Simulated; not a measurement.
Method: DFT PBE, scalar-relativistic, plane waves, PAW. All cells share a 420 eV cutoff and Γ-centred k meshes spaced at most about 0.3 Å⁻¹ (about 0.25 or finer for metals, 2π included). Spin is collinear in cells that carry moments; the others ran without spin or lost their moments.

These are static total energies at zero pressure.

Two relaxed structures of ZnPdC₄N₄:

1. (no moments)

Space group P4/mmm (No. 123). a = 7.319 Å, b = 7.319 Å, c = 4.767 Å, α = 90.00°, β = 90.00°, γ = 90.00°
```json
{"atom": "Zn", "site": "1c", "symmetry": "4/mmm", "x": "0.5000", "y": "0.5000", "z": "0.0000"}
{"atom": "Pd", "site": "1a", "symmetry": "4/mmm", "x": "0.0000", "y": "0.0000", "z": "0.0000"}
{"atom": "C", "site": "4j", "symmetry": "m.2m", "x": "0.1916", "y": "0.8084", "z": "0.0000"}
{"atom": "N", "site": "4j", "symmetry": "m.2m", "x": "0.3042", "y": "0.6958", "z": "0.0000"}
```

2. (parallel moments up to 1.1 μB)

Space group P-43m (No. 215). a = 6.079 Å, b = 6.079 Å, c = 6.079 Å, α = 90.00°, β = 90.00°, γ = 90.00°
```
atom  site  symmetry       x       y       z
  Zn    1a      -43m  0.0000  0.0000  0.0000
  Pd    1b      -43m  0.5000  0.5000  0.5000
   C    4e       .3m  0.1906  0.1906  0.1906
   N    4e       .3m  0.3014  0.3014  0.3014
```

**Question.** Which is lower in energy, and by how much?

**Answer.** Cell 1 is lower, by 0.33 eV/atom. Cell 1 has space group P4/mmm (No. 123), 25.5 Å³/atom and a gap of 3.06 eV on its mesh; cell 2 has space group P-43m (No. 215), 22.5 Å³/atom and no gap. The shortest distance is 1.16 Å (C–N) in cell 1 and 1.17 Å (C–N) in cell 2. Their magnetic states differ too. Even the lower one lies +0.31 eV/atom against the reference forms of the elements (uncorrected), so neither is stable at this level. In cell 1, Zn has 4 N at 2.03 Å; around Pd lie 4 C at 1.98 Å; around C lie 1 N at 1.16 Å and 1 Pd at 1.98 Å; N is surrounded by 1 C at 1.16 Å and 1 Zn at 2.03 Å. In cell 2, around Zn lie 4 C at 2.01 Å; Pd is surrounded by 4 N at 2.09 Å; around C lie 1 N at 1.17 Å and 1 Zn at 2.01 Å; around N lie 1 C at 1.17 Å and 1 Pd at 2.09 Å. Both come from invented guesses.

Weakly bound directions are ill-defined at this level, which has no dispersion term (P4/mmm), and this can change margins and order among such cells. Kohn–Sham gaps at this level usually fall short of measured ones. Another magnetic order may lie lower. Cells relaxed within their symmetry can be saddle points.
